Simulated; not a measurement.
Level of theory: DFT PBE, scalar-relativistic, plane waves, PAW. All cells share a 420 eV cutoff and Γ-centred k meshes spaced at most about 0.3 Å⁻¹ (about 0.25 or finer for metals, 2π included). No spin polarisation in the final relaxations.

Each of these unrelaxed guesses is relaxed in cell and atoms within its symmetry. A guess keeps its type if space group and coordination stay and the shape of the cell changes little (axis ratios within about 15 %, angles within 6°); the volume may change.

1. ZrIn2Se3

```cif
data_structure
_symmetry_space_group_name_H-M 'P-4m2'
_symmetry_Int_Tables_number 115
_cell_length_a 4.9607
_cell_length_b 4.9607
_cell_length_c 7.0644
_cell_angle_alpha 90.000
_cell_angle_beta 90.000
_cell_angle_gamma 90.000
_cell_volume 173.84
loop_
_atom_site_label
_atom_site_type_symbol
_atom_site_symmetry_multiplicity
_atom_site_Wyckoff_symbol
_atom_site_fract_x
_atom_site_fract_y
_atom_site_fract_z
_atom_site_occupancy
Zr1 Zr 1 d 0.00000 0.00000 0.50000 1
In1 In 2 g 0.00000 0.50000 0.26791 1
Se1 Se 1 b 0.50000 0.50000 0.00000 1
Se2 Se 1 a 0.00000 0.00000 0.00000 1
Se3 Se 1 c 0.50000 0.50000 0.50000 1
```

2. Al4FeCo3 (collinear spin from parallel moments)

```cif
data_structure
_symmetry_space_group_name_H-M 'Im-3m'
_symmetry_Int_Tables_number 229
_cell_length_a 5.9477
_cell_length_b 5.9477
_cell_length_c 5.9477
_cell_angle_alpha 90.000
_cell_angle_beta 90.000
_cell_angle_gamma 90.000
_cell_volume 210.40
loop_
_atom_site_label
_atom_site_type_symbol
_atom_site_symmetry_multiplicity
_atom_site_Wyckoff_symbol
_atom_site_fract_x
_atom_site_fract_y
_atom_site_fract_z
_atom_site_occupancy
Al1 Al 8 c 0.25000 0.75000 0.25000 1
Fe1 Fe 2 a 0.00000 0.00000 0.00000 1
Co1 Co 6 b 0.00000 0.50000 0.00000 1
```

3. Si3C

```cif
data_structure
_symmetry_space_group_name_H-M 'P-6m2'
_symmetry_Int_Tables_number 187
_cell_length_a 2.7830
_cell_length_b 2.7830
_cell_length_c 7.0486
_cell_angle_alpha 90.000
_cell_angle_beta 90.000
_cell_angle_gamma 120.000
_cell_volume 47.28
loop_
_atom_site_label
_atom_site_type_symbol
_atom_site_symmetry_multiplicity
_atom_site_Wyckoff_symbol
_atom_site_fract_x
_atom_site_fract_y
_atom_site_fract_z
_atom_site_occupancy
Si1 Si 2 i 0.66667 0.33333 0.69888 1
Si2 Si 1 a 0.00000 0.00000 0.00000 1
C1 C 1 b 0.00000 0.00000 0.50000 1
```

4. MgCd3Se4

```cif
data_structure
_symmetry_space_group_name_H-M 'I4/mmm'
_symmetry_Int_Tables_number 139
_cell_length_a 5.8677
_cell_length_b 5.8677
_cell_length_c 11.7353
_cell_angle_alpha 90.000
_cell_angle_beta 90.000
_cell_angle_gamma 90.000
_cell_volume 404.04
loop_
_atom_site_label
_atom_site_type_symbol
_atom_site_symmetry_multiplicity
_atom_site_Wyckoff_symbol
_atom_site_fract_x
_atom_site_fract_y
_atom_site_fract_z
_atom_site_occupancy
Mg1 Mg 2 a 0.00000 0.00000 0.00000 1
Cd1 Cd 4 d 0.00000 0.50000 0.25000 1
Cd2 Cd 2 b 0.50000 0.50000 0.00000 1
Se1 Se 4 c 0.00000 0.50000 0.00000 1
Se2 Se 4 e 0.00000 0.00000 0.25000 1
```

Problem. Which keep their type?

Solution. Guesses 2, 3 and 4 keep their type.

```tsv
guess	kept	start group	end group	V start (Å³/atom)	V end	b/a and c/a, end over start	nearest neighbours start	nearest neighbours end
1	no	P-4m2	P-4m2	29.0	26.5	1.00, 1.89	In 8, Se 4/10, Zr 4	In 8, Se 4, Zr 4
2	yes	Im-3m	Im-3m	13.1	11.6	1.00, 1.00	Al 8, Co 8, Fe 8	Al 8, Co 8, Fe 8
3	yes	P-6m2	P-6m2	11.8	12.0	1.00, 0.89	C 6, Si 3/12	C 6, Si 3/12
4	yes	I4/mmm	I4/mmm	25.3	23.0	1.00, 1.00	Cd 6, Mg 6, Se 6	Cd 6, Mg 6, Se 6
```

Neighbours count within 15 % of an atom's shortest distance; end groups are read at 0.02 Å (0.05 Å in metals).

Trial moments died out on the coarse mesh in Al4FeCo3 Im-3m; another magnetic start might hold. Cells relaxed within their symmetry can be saddle points.

In counts of neighbours, a slash parts the counts of unlike sites.

Wall times, where recorded: PBE single point (8 atoms), 20 s; PBE cell relaxation (4 runs, 4 to 8 atoms), 64 s to 7.3 min each. They ran on one thread of various Arm Neoverse and Intel Xeon processors. Launch command: `dft run input.yaml --threads 1 --pin off --max-ram 2560MiB --backend cpu --events-out ev --progress --plain --runs-dir out`. Each time covers all that its run computed. The hosts were shared with other jobs. The program was a development build.
